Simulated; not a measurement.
Free-standing sheet of LaTeBr, relaxed with PBE+D3(BJ):

```
La Te Br
1.0
     4.54330    0.00000    0.00000
    -2.27165    3.93461    0.00000
     0.00000    0.00000   32.00000
La Te Br
1 1 1
Direct
  0.00000 0.00000 0.50076
  0.33333 0.66667 0.55247
  0.66667 0.33333 0.44677
```

All runs: unnamed code, plane waves and PAW. First level: PBE+D3(BJ), scalar-relativistic. Cutoff 420 eV; k points 9×9×1 on the computed 3-atom cell (Γ-centred); Gaussian smearing, width 0.02 eV; no spin polarisation. No periodic images along c.

- Band gap on the sampled k points: 2.42 eV
- Least direct gap: 2.50 eV
- Ionisation potential from the Kohn-Sham band edge: 6.53 eV (top face), 5.53 eV (bottom face)
- Electron affinity from the Kohn-Sham band edge: 4.11 eV (top face), 3.11 eV (bottom face)

(1) What does PBE+D3(BJ) with spin-orbit coupling give at the same atoms (9×9×1 mesh, 420 eV)?

Empty f levels come out too low without a Hubbard U and can form the conduction band's edge or flat bands above it. The sheet is a generated trial structure of the 1T type, which may not exist.

Results:

(1) Band gap on the sampled k points 2.22 eV; least direct gap 2.35 eV; ionisation potential from the Kohn-Sham band edge 6.32 eV (top face), 5.33 eV (bottom face); electron affinity from the Kohn-Sham band edge 4.10 eV (top face), 3.11 eV (bottom face).

Spin-orbit coupling narrows the gap by 0.20 eV: against the vacuum the valence top moves by +0.21 eV and the conduction bottom by +0.01 eV.

Wall time of the runs with 3 atoms in the input: PBE+D3(BJ) single point, 45 s; PBE+D3(BJ) single point with spin-orbit coupling, 2.3 min. They ran on 2 threads of Arm Neoverse V2. Launch command: `dft run input.yaml --threads 2 --pin off --max-ram 5632MiB --backend cpu --events-out ev --progress --plain --runs-dir out`. This isn't a like-for-like benchmark. The hosts were shared with other jobs. The program was a development build.
